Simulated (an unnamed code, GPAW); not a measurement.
# Geometry or basis: what sets the conductance of heptane-1,7-dithiol between two Pt chains

Wanted: T(E) of heptane-1,7-dithiol between two Pt chains at a relaxed geometry in two programs, beside the unrelaxed structure.

Program: GPAW 26.7.0 and the unnamed code. Level of theory: unnamed-code plane waves; relaxation of the junction with the lead ends held, in the first sound run; inputs show where later runs differ. Results are calculated unless marked as measured.

## Step 1: The starting structure

The cell holds 39 atoms: 16 Pt, 2 S, 14 H and 7 C. Its edges and angles: a = 10.838 Å, b = 11.996 Å, c = 47.722 Å, α = 90.0°, β = 90.0°, γ = 90.0°. Regions: left lead, 8 atoms (8 Pt); channel, 23 atoms (2 S, 14 H and 7 C); right lead, 8 atoms (8 Pt). Vacuum lies along a and b. The structure is stacked along c, and the current runs across the ab planes.

## Step 2: Relaxing the atoms

Transmission follows bond lengths closely, so the atoms between the held lead ends are relaxed first, from a slightly shaken start that lets symmetry break.

input.yaml reads:

```yaml
crystal:
  lattice:
    - [10.8375571816, 0.0, 0.0]
    - [0.0, 11.9959724881, 0.0]
    - [0.0, 0.0, 47.7224722251]
  atoms:
    - { symbol: Pt, position: [0.5, 0.5, 0.0251453863] }
    - { symbol: Pt, position: [0.5, 0.5, 0.0754361589] }
    - { symbol: Pt, position: [0.5, 0.5, 0.1257269316] }
    - { symbol: Pt, position: [0.5, 0.5, 0.1760177042] }
    - { symbol: Pt, position: [0.5, 0.5, 0.2263084768] }
    - { symbol: Pt, position: [0.5, 0.5, 0.2765992495] }
    - { symbol: Pt, position: [0.5000705922, 0.5007369439, 0.3270050552] }
    - { symbol: Pt, position: [0.4975925054, 0.4970754285, 0.3773973243] }
    - { symbol: S, position: [0.328241161, 0.4154937778, 0.3962577773] }
    - { symbol: H, position: [0.4537820403, 0.2720094697, 0.4186247769] }
    - { symbol: C, position: [0.3732364833, 0.3211294791, 0.4270825598] }
    - { symbol: H, position: [0.2985403349, 0.2759980512, 0.432433397] }
    - { symbol: H, position: [0.4923444067, 0.4527502631, 0.4431362934] }
    - { symbol: C, position: [0.4162836096, 0.3973800014, 0.450667152] }
    - { symbol: H, position: [0.3400260689, 0.4488407811, 0.4570806809] }
    - { symbol: H, position: [0.5354975812, 0.2702580974, 0.4686169663] }
    - { symbol: C, position: [0.4616813006, 0.3287558217, 0.4760954657] }
    - { symbol: H, position: [0.3807760807, 0.2701270092, 0.482178176] }
    - { symbol: H, position: [0.5774178961, 0.4556061285, 0.4934966229] }
    - { symbol: C, position: [0.5027846191, 0.396208036, 0.4996491031] }
    - { symbol: H, position: [0.4230455849, 0.4545539015, 0.5054121475] }
    - { symbol: H, position: [0.6156836968, 0.2681477762, 0.5181540194] }
    - { symbol: C, position: [0.5434480163, 0.3267627716, 0.5251104924] }
    - { symbol: H, position: [0.4612513391, 0.2721805278, 0.5322423447] }
    - { symbol: H, position: [0.65967718, 0.4547097204, 0.5421235565] }
    - { symbol: C, position: [0.5833058251, 0.4000223319, 0.5495074481] }
    - { symbol: H, position: [0.5027235312, 0.4481188902, 0.5553452222] }
    - { symbol: H, position: [0.6999216791, 0.2681650867, 0.5676000306] }
    - { symbol: C, position: [0.6197012013, 0.3230340541, 0.5740043039] }
    - { symbol: H, position: [0.5464959611, 0.2714791786, 0.5815091223] }
    - { symbol: S, position: [0.6758298478, 0.411124723, 0.6023397018] }
    - { symbol: Pt, position: [0.5018805303, 0.4985842698, 0.6232097619] }
    - { symbol: Pt, position: [0.4993804298, 0.5019066696, 0.6733705435] }
    - { symbol: Pt, position: [0.5, 0.5, 0.7234007505] }
    - { symbol: Pt, position: [0.5, 0.5, 0.7736915232] }
    - { symbol: Pt, position: [0.5, 0.5, 0.8239822958] }
    - { symbol: Pt, position: [0.5, 0.5, 0.8742730684] }
    - { symbol: Pt, position: [0.5, 0.5, 0.9245638411] }
    - { symbol: Pt, position: [0.5, 0.5, 0.9748546137] }
kpoints:
  mp_grid: { grid: [1, 1, 2] }
hamiltonian:
  xc: pbe
scf:
  occupations: { method: fermi_dirac, width: 0.1 }
relax:
  f_tol: 0.03
  max_steps: 80
  constraints: [{ sites: [0, 1, 2, 3, 4, 5, 33, 34, 35, 36, 37, 38] }]
```

Command:

```
$ dft run input.yaml --threads 4 --pin off --max-ram 8192MiB --backend cpu --events-out ev --progress --plain --runs-dir out
```

Numbers of over 12 decimals in the logs are rounded to 6 here.

The log of the run:

```text
Engine: dft, aarch64-unknown-linux-gnu
Pseudopotentials: kind: paw
Pseudopotential: Pt, paw, valence charge 18, recommended cutoff 420 eV (normal), Pt.paw
Pseudopotential: S, paw, valence charge 6, recommended cutoff 420 eV (normal), S.paw
Pseudopotential: H, paw, valence charge 1, recommended cutoff 420 eV (normal), H.paw
Pseudopotential: C, paw, valence charge 4, recommended cutoff 420 eV (normal), C.paw
Functional definition: PBE
  parameter kappa = 0.804
  parameter beta = 0.066725
  exchange = pbe_x(kappa = kappa, mu = beta*pi^2/3)
  correlation = pbe_c(beta = beta)
Crystal: 39 atoms, lattice volume = 6204.257 Å³
Basis set: ecut = 420 eV, 121123 PW (Γ), exchange–correlation on 150×162×640 points (8 copies of the dense FFT grid, shifted against one another)
Bands: 210, of which v1, the nominal top of the filled ones, is band 171 counted from 1 (170 counted from 0)
Symmetry: 1 space group operations
Space group: P1 (ITA 1), of the structure as read, at distance tolerance 1.8e-4 Å
k-points: 2
Non-local potential: Pt, projectors of the file, l = 0: 3, l = 1: 2, l = 2: 2, l = 3: 1
Non-local potential: S, projectors of the file, l = 0: 2, l = 1: 2, l = 2: 2
Non-local potential: H, projectors of the file, l = 0: 2, l = 1: 1
Non-local potential: C, projectors of the file, l = 0: 2, l = 1: 2, l = 2: 1
PAW form: soft (Blöchl's): semilocal exchange-correlation on the pseudo side does not see the compensation charge
PAW one-centre angular grid: Pt, 590 points (default); XC on 64 Gauss nodes
PAW one-centre angular grid: S, 110 points (default); XC on 64 Gauss nodes
PAW one-centre angular grid: H, 110 points (default); XC on 64 Gauss nodes
PAW one-centre angular grid: C, 110 points (default); XC on 64 Gauss nodes
Initial density: superposition of atomic densities (neutral atoms: chi_scale 0, normalization atom), corrected by the library's trained network
Initial wavefunctions: pseudopotential atomic-orbital guess
Functional: x = pbe(κ = 0.804, μ = 0.219515), c = pbe(β = 0.066725)
SCF iter   1: F=—  HF=-204113.881766 eV  |F-HF|=—  |Δ(HF+E_count)|=         —  Δρ=1.13e-2  dr2=8.63e1  ethr=1.77e-3  ⟨swp⟩=6.5  Hψ=1614  notcnv=0  defer=37
preconditioner: auto → LDOS  [metal: Δε(μ)=0.109 eV  Ē_g=6.332 eV  σ=0.100 eV  W_gap=0.26  n_scr=498 (ndim 8)  ℏωp=6.9 eV  f_vac=0.826  D(μ)=32.77/eV (n_scr^D=98)  β→1.0]
SCF iter   2: F=—  HF=-204112.584430 eV  |F-HF|=—  |Δ(HF+E_count)|=    1.30e0  Δρ=6.21e-3  dr2=4.72e0  ethr=1.77e-3  ⟨swp⟩=3.0  Hψ=520  notcnv=0  defer=37
SCF iter   3: F=—  HF=-204112.499773 eV  |F-HF|=—  |Δ(HF+E_count)|=   8.47e-2  Δρ=1.38e-3  dr2=2.51e-1  ethr=1.38e-3  ⟨swp⟩=2.0  Hψ=503  notcnv=0  defer=37
SCF iter   4: F=—  HF=-204112.519048 eV  |F-HF|=—  |Δ(HF+E_count)|=   1.93e-2  Δρ=4.61e-4  dr2=2.77e-2  ethr=7.33e-5  ⟨swp⟩=2.0  Hψ=476  notcnv=0  defer=37
SCF iter   5: F=—  HF=-204112.523144 eV  |F-HF|=—  |Δ(HF+E_count)|=   4.10e-3  Δρ=2.10e-4  dr2=5.01e-3  ethr=8.11e-6  ⟨swp⟩=2.0  Hψ=594  notcnv=0  defer=37
SCF iter   6: F=—  HF=-204112.524211 eV  |F-HF|=—  |Δ(HF+E_count)|=   1.07e-3  Δρ=7.71e-5  dr2=6.46e-4  ethr=1.47e-6  ⟨swp⟩=2.0  Hψ=626  notcnv=0  defer=37
SCF iter   7: F=—  HF=-204112.524349 eV  |F-HF|=—  |Δ(HF+E_count)|=   1.38e-4  Δρ=3.68e-5  dr2=1.67e-4  ethr=1.89e-7  ⟨swp⟩=2.0  Hψ=597  notcnv=0  defer=37
SCF iter   8: F=—  HF=-204112.524395 eV  |F-HF|=—  |Δ(HF+E_count)|=   4.60e-5  Δρ=1.61e-5  dr2=3.08e-5  ethr=4.87e-8  ⟨swp⟩=2.0  Hψ=475  notcnv=0  defer=37
SCF iter   9: F=-204112.524424 eV  HF=-204112.524418 eV  |F-HF|=6.24e-6  |Δ(HF+E_count)|=   2.31e-5  Δρ=6.71e-6  dr2=5.96e-6  ethr=6.58e-9  ⟨swp⟩=4.0  Hψ=1292  notcnv=0
SCF 1 converged in 9 iterations: F = -204112.524424 eV  dr2 = 5.96e-6
  greatest PAW one-centre occupation: 1.000 electrons in one spin orbital (limit 2), on the Pt atom at site 33 (counted from 0), in its partial waves of l = 0
relax step   1: F+E_penalty+E_count = -204112.52442402 eV  Δ(F+E_penalty+E_count) = +0.000e0 eV  max|allowed force component| = 4.314e0 eV/Å  Δτ_max = 0.0000 Å  (9 SCF iters, dr2 threshold 2.25e-5 eV, accepted)
Initial density: handed on by an earlier stage of this run
Initial wavefunctions: those handed on with the density
iter 1 solved again at ethr=1.34e-3 eV; its pass at ethr=3.10e-3 eV (dr2=4.60e0 eV) is discarded
SCF iter   1: F=—  HF=-204113.836538 eV  |F-HF|=—  |Δ(HF+E_count)|=         —  Δρ=6.72e-3  dr2=4.63e0  ethr=1.34e-3  ⟨swp⟩=1.0  Hψ=1529  notcnv=0  defer=40
preconditioner: auto → LDOS  [metal: Δε(μ)=0.125 eV  Ē_g=6.341 eV  σ=0.100 eV  W_gap=0.30  n_scr=498 (ndim 8)  ℏωp=6.9 eV  f_vac=0.829  D(μ)=29.96/eV (n_scr^D=86)  β→1.0]
SCF iter   2: F=—  HF=-204113.672844 eV  |F-HF|=—  |Δ(HF+E_count)|=   1.64e-1  Δρ=2.68e-3  dr2=6.50e-1  ethr=1.34e-3  ⟨swp⟩=3.0  Hψ=634  notcnv=0  defer=40
SCF iter   3: F=—  HF=-204113.562711 eV  |F-HF|=—  |Δ(HF+E_count)|=   1.10e-1  Δρ=1.13e-3  dr2=1.39e-1  ethr=1.90e-4  ⟨swp⟩=3.0  Hψ=714  notcnv=0  defer=40
SCF iter   4: F=—  HF=-204113.531535 eV  |F-HF|=—  |Δ(HF+E_count)|=   3.12e-2  Δρ=2.40e-4  dr2=5.81e-3  ethr=4.07e-5  ⟨swp⟩=2.5  Hψ=697  notcnv=0  defer=40
SCF iter   5: F=—  HF=-204113.532360 eV  |F-HF|=—  |Δ(HF+E_count)|=   8.25e-4  Δρ=9.22e-5  dr2=1.32e-3  ethr=1.70e-6  ⟨swp⟩=2.0  Hψ=660  notcnv=0  defer=40
SCF iter   6: F=—  HF=-204113.533071 eV  |F-HF|=—  |Δ(HF+E_count)|=   7.11e-4  Δρ=4.78e-5  dr2=3.30e-4  ethr=3.86e-7  ⟨swp⟩=2.0  Hψ=469  notcnv=0  defer=40
SCF iter   7: F=—  HF=-204113.533346 eV  |F-HF|=—  |Δ(HF+E_count)|=   2.75e-4  Δρ=1.96e-5  dr2=4.89e-5  ethr=9.66e-8  ⟨swp⟩=2.0  Hψ=414  notcnv=0  defer=40
SCF iter   8: F=-204113.533405 eV  HF=-204113.533392 eV  |F-HF|=1.21e-5  |Δ(HF+E_count)|=   4.66e-5  Δρ=9.38e-6  dr2=1.08e-5  ethr=1.43e-8  ⟨swp⟩=3.0  Hψ=990  notcnv=0
SCF 2 converged in 8 iterations: F = -204113.533405 eV  dr2 = 1.08e-5
  greatest PAW one-centre occupation: 1.000 electrons in one spin orbital (limit 2), on the Pt atom at site 5 (counted from 0), in its partial waves of l = 0
relax step   2: F+E_penalty+E_count = -204113.53340461 eV  Δ(F+E_penalty+E_count) = -1.009e0 eV  max|allowed force component| = 1.106e0 eV/Å  Δτ_max = 0.1923 Å  (8 SCF iters, dr2 threshold 1.00e-4 eV, accepted)
iter 1 solved again at ethr=1.30e-4 eV; its pass at ethr=3.10e-3 eV (dr2=4.45e-1 eV) is discarded
SCF iter   1: F=—  HF=-204113.874968 eV  |F-HF|=—  |Δ(HF+E_count)|=         —  Δρ=3.24e-3  dr2=4.50e-1  ethr=1.30e-4  ⟨swp⟩=2.0  Hψ=1570  notcnv=0  defer=36
preconditioner: auto → LDOS  [metal: Δε(μ)=0.064 eV  Ē_g=6.334 eV  σ=0.100 eV  W_gap=0.16  n_scr=498 (ndim 8)  ℏωp=6.9 eV  f_vac=0.829  D(μ)=29.90/eV (n_scr^D=86)  β→1.0]
[...]
SCF iter   1: F=—  HF=-204114.970561 eV  |F-HF|=—  |Δ(HF+E_count)|=         —  Δρ=2.96e-3  dr2=2.73e-1  ethr=7.97e-4  ⟨swp⟩=5.5  Hψ=1013  notcnv=0  defer=34
preconditioner: auto → LDOS  [metal: Δε(μ)=0.140 eV  Ē_g=6.349 eV  σ=0.100 eV  W_gap=0.34  n_scr=498 (ndim 8)  ℏωp=6.9 eV  f_vac=0.829  D(μ)=31.67/eV (n_scr^D=98)  β→1.0]
SCF iter   2: F=—  HF=-204114.945692 eV  |F-HF|=—  |Δ(HF+E_count)|=   2.49e-2  Δρ=1.13e-3  dr2=1.14e-1  ethr=7.98e-5  ⟨swp⟩=3.0  Hψ=850  notcnv=0  defer=34
SCF iter   3: F=—  HF=-204114.906656 eV  |F-HF|=—  |Δ(HF+E_count)|=   3.90e-2  Δρ=2.86e-4  dr2=6.83e-3  ethr=3.33e-5  ⟨swp⟩=3.0  Hψ=666  notcnv=0  defer=34
SCF iter   4: F=—  HF=-204114.905225 eV  |F-HF|=—  |Δ(HF+E_count)|=   1.43e-3  Δρ=7.60e-5  dr2=5.99e-4  ethr=2.00e-6  ⟨swp⟩=2.0  Hψ=618  notcnv=0  defer=34
SCF iter   5: F=—  HF=-204114.905135 eV  |F-HF|=—  |Δ(HF+E_count)|=   9.01e-5  Δρ=2.77e-5  dr2=9.21e-5  ethr=1.75e-7  ⟨swp⟩=2.0  Hψ=604  notcnv=0  defer=34
SCF iter   6: F=—  HF=-204114.905416 eV  |F-HF|=—  |Δ(HF+E_count)|=   2.81e-4  Δρ=1.81e-5  dr2=4.23e-5  ethr=2.69e-8  ⟨swp⟩=2.0  Hψ=429  notcnv=0  defer=34
SCF iter   7: F=—  HF=-204114.905452 eV  |F-HF|=—  |Δ(HF+E_count)|=   3.65e-5  Δρ=8.67e-6  dr2=9.00e-6  ethr=1.24e-8  ⟨swp⟩=2.0  Hψ=568  notcnv=0  defer=34
SCF iter   8: F=—  HF=-204114.905463 eV  |F-HF|=—  |Δ(HF+E_count)|=   1.09e-5  Δρ=3.50e-6  dr2=1.57e-6  ethr=2.63e-9  ⟨swp⟩=2.0  Hψ=594  notcnv=0  defer=34
SCF iter   9: F=—  HF=-204114.905465 eV  |F-HF|=—  |Δ(HF+E_count)|=   1.75e-6  Δρ=1.66e-6  dr2=3.94e-7  ethr=4.58e-10  ⟨swp⟩=2.0  Hψ=585  notcnv=0  defer=34
SCF iter  10: F=-204114.905466 eV  HF=-204114.905466 eV  |F-HF|=3.12e-7  |Δ(HF+E_count)|=   5.32e-7  Δρ=7.64e-7  dr2=9.42e-8  ethr=2.92e-11  ⟨swp⟩=4.0  Hψ=1332  notcnv=0
SCF 21 converged in 10 iterations: F = -204114.905466 eV  dr2 = 9.42e-8
relax step  21: F+E_penalty+E_count = -204114.90546584 eV  Δ(F+E_penalty+E_count) = -8.780e-4 eV  max|allowed force component| = 9.167e-3 eV/Å  Δτ_max = 0.0663 Å  (10 SCF iters, accepted)
SCF converged after 10 iterations
Free energy (F): -204114.905466 eV
Harris-Foulkes:  -204114.905466 eV  (|F-HF|=3.12e-7)
Internal energy: -204113.834490 eV  (E = F + TS)
E sigma→0 (E₀):  -204114.369978 eV
Entropy (-TS):   -1.070976 eV (-27.461 meV/atom)
Fermi energy:    -4.329769 eV
--- Per-component energies (eV) ---
  E_band       = -10232.115256
  E_kinetic    = 11223.132133
  E_local      = -122055.795641  (includes V_loc(G=0)·N_el)
  E_nonlocal   = 3498.682297
  E_hartree    = 53679.654542
  E_xc         = -4798.643827
  E_vxc        = -5530.953152  (∫ρ·V_xc dr)
  E_paw        = -153187.804458  (= ΣΔE_a)
  E_vpaw       = -4726.471461  (= ΣTr[D̂ρ^β])
  E_aug_tail   = -0.016196  (compensation charges beyond the density's cutoff)
  E_ewald      = 7526.956661
  E_smearing   = -1.070976  (= −TS)
  E_closure    = -0.000000  (closes the sum)
  Σ components = -204114.905466   (vs F -204114.905466, Δ=0.00e0)
--- Forces (eV/Å), atoms counted from 1 ---
  atom   1  Pt     0.02902392     0.00199096    -0.03027334
  atom   2  Pt     0.06617231     0.02215516    -0.01408828
  atom   3  Pt     0.00965316     0.02480508     0.03454557
  atom   4  Pt    -0.05005836    -0.05793807     0.11026106
  atom   5  Pt    -0.13328891    -0.10771124    -0.16560096
  atom   6  Pt     0.13896321     0.10582352    -0.55083905
  atom   7  Pt    -0.00626028     0.00436614     0.00123247
  atom   8  Pt     0.00625747     0.00070822    -0.00248054
  atom   9  S      0.00770888    -0.00285947     0.00916677
  atom  10  H     -0.00378875    -0.00548619     0.00511310
  atom  11  C     -0.00637267     0.00375228     0.00435995
  atom  12  H      0.00114398     0.00029096     0.00172773
  atom  13  H     -0.00285062    -0.00275893     0.00480870
  atom  14  C     -0.00277273     0.00678423    -0.00780220
  atom  15  H      0.00362268    -0.00300955    -0.00525799
  atom  16  H     -0.00185961     0.00133572     0.00104194
  atom  17  C      0.00386445     0.00264454    -0.00325837
  atom  18  H     -0.00248541     0.00667159    -0.00473080
  atom  19  H      0.00136863    -0.00119094    -0.00516496
  atom  20  C      0.00021201    -0.00099447     0.00003211
  atom  21  H     -0.00183074    -0.00097770     0.00523153
  atom  22  H      0.00237252     0.00654898     0.00499195
  atom  23  C     -0.00323039     0.00319599     0.00214379
  atom  24  H      0.00121286     0.00079288    -0.00097308
  atom  25  H     -0.00377623    -0.00294461     0.00477619
  atom  26  C      0.00258782     0.00732238     0.00821680
  atom  27  H      0.00344040    -0.00337932    -0.00459077
  atom  28  H     -0.00064199    -0.00090859    -0.00250484
  atom  29  C      0.00568205     0.00430256    -0.00357589
  atom  30  H      0.00404471    -0.00521657    -0.00574613
  atom  31  S     -0.00789657    -0.00272986    -0.00751097
  atom  32  Pt    -0.00641589     0.00067322     0.00403375
  atom  33  Pt     0.00783405     0.00342106    -0.00391834
  atom  34  Pt    -0.14016587     0.10784270     0.55242853
  atom  35  Pt     0.13322461    -0.10819434     0.16434944
  atom  36  Pt     0.05000285    -0.05812683    -0.11008696
  atom  37  Pt    -0.00951212     0.02479781    -0.03446768
  atom  38  Pt    -0.06612954     0.02230619     0.01421795
  atom  39  Pt    -0.02906498     0.00201304     0.03019804
  max |Σ_I F_I| component: 1.19e-4 eV/Å
--- Relaxed structure (21 steps of the walk, 21 accepted, 0 SCFs on fresh bases) ---
  F+E_penalty+E_count = -204114.90546584 eV   max|allowed force component| = 9.167e-3 eV/Å
  atoms:
    - { symbol: Pt, position: [0.500000, 0.500000, 0.0251453863] }
    - { symbol: Pt, position: [0.500000, 0.500000, 0.075436] }
    - { symbol: Pt, position: [0.500000, 0.500000, 0.1257269316] }
    - { symbol: Pt, position: [0.500000, 0.500000, 0.1760177042] }
    - { symbol: Pt, position: [0.500000, 0.500000, 0.226308] }
    - { symbol: Pt, position: [0.500000, 0.500000, 0.2765992495] }
    - { symbol: Pt, position: [0.396181, 0.402213, 0.312907] }
    - { symbol: Pt, position: [0.403560, 0.485800, 0.358477] }
    - { symbol: S, position: [0.315678, 0.455934, 0.397836] }
    - { symbol: H, position: [0.497261, 0.348864, 0.411964] }
    - { symbol: C, position: [0.408720, 0.369026, 0.421783] }
    - { symbol: H, position: [0.356345, 0.291498, 0.424924] }
    - { symbol: H, position: [0.489310, 0.502054, 0.446022] }
    - { symbol: C, position: [0.425077, 0.432297, 0.449475] }
    - { symbol: H, position: [0.336462, 0.470215, 0.455643] }
    - { symbol: H, position: [0.554570, 0.313068, 0.467201] }
    - { symbol: C, position: [0.471191, 0.358928, 0.473695] }
    - { symbol: H, position: [0.400953, 0.295327, 0.478573] }
    - { symbol: H, position: [0.578527, 0.483321, 0.495467] }
    - { symbol: C, position: [0.499726, 0.427965, 0.499959] }
    - { symbol: H, position: [0.421087, 0.483536, 0.504428] }
    - { symbol: H, position: [0.598170, 0.295285, 0.521407] }
    - { symbol: C, position: [0.528056, 0.359036, 0.526253] }
    - { symbol: H, position: [0.444565, 0.313366, 0.532754] }
    - { symbol: H, position: [0.662983, 0.470194, 0.544283] }
    - { symbol: C, position: [0.574260, 0.432477, 0.550450] }
    - { symbol: H, position: [0.510167, 0.502375, 0.553860] }
    - { symbol: H, position: [0.642639, 0.291745, 0.575076] }
    - { symbol: C, position: [0.590384, 0.369364, 0.578171] }
    - { symbol: H, position: [0.501771, 0.349394, 0.587982] }
    - { symbol: S, position: [0.683469, 0.456329, 0.602094] }
    - { symbol: Pt, position: [0.595814, 0.485961, 0.641491] }
    - { symbol: Pt, position: [0.603412, 0.402189, 0.687042] }
    - { symbol: Pt, position: [0.500000, 0.500000, 0.723401] }
    - { symbol: Pt, position: [0.500000, 0.500000, 0.7736915232] }
    - { symbol: Pt, position: [0.500000, 0.500000, 0.823982] }
    - { symbol: Pt, position: [0.500000, 0.500000, 0.874273] }
    - { symbol: Pt, position: [0.500000, 0.500000, 0.924564] }
    - { symbol: Pt, position: [0.500000, 0.500000, 0.974855] }
```

Wall time 32 min (4 threads of Arm Neoverse N1, shared host); peak memory 7.1 GiB; 2.1 h of CPU time.

The steps of the relaxation:

```tsv
step	energy less that of the first step (eV)	largest force component (eV/Å)
1	0.0000	4.3142
2	-1.0090	1.1059
3	-1.2360	0.4486
4	-1.4099	0.3047
5	-1.5753	0.4228
6	-1.7660	0.3662
7	-1.9490	0.2594
8	-2.1186	0.2270
9	-2.2398	0.1709
10	-2.3237	0.1011
11	-2.3597	0.0240
12	-2.3597	0.0239
13	-2.3677	0.0925
14	-2.3703	0.0535
15	-2.3738	0.0474
16	-2.3769	0.0245
17	-2.3782	0.0343
18	-2.3791	0.0351
19	-2.3802	0.0219
20	-2.3802	0.0219
21	-2.3810	0.0092
```

The atoms that moved most (Å):

```tsv
atom	dx	dy	dz	length
Pt33	1.127	-1.196	0.652	1.769
Pt7	-1.126	-1.182	-0.673	1.766
Pt8	-1.019	-0.135	-0.903	1.368
Pt32	1.018	-0.151	0.872	1.349
H30	-0.485	0.935	0.309	1.097
H10	0.471	0.922	-0.318	1.083
H28	-0.621	0.283	0.357	0.770
H12	0.626	0.186	-0.358	0.745
```

Numbers from this step:

| Property | Result |
| --- | --- |
| free energy | -204114.9055 eV |
| smearing term TS | 1.071 eV |
| symmetry operations | 1 |

The relaxation lowered the energy of the cell by 2.38 eV.

(Part 1 of 4 ends here.)

[Logs are printed without paths, hosts, clocks, repeated set-up lines and the standing remarks that a program may print on its own settings, such as how far it seeks lower states.]

[Hosts, paths, dates, database ids (printed as entryN), source tags and the programs' standing remarks are cut or masked in the printed files.]
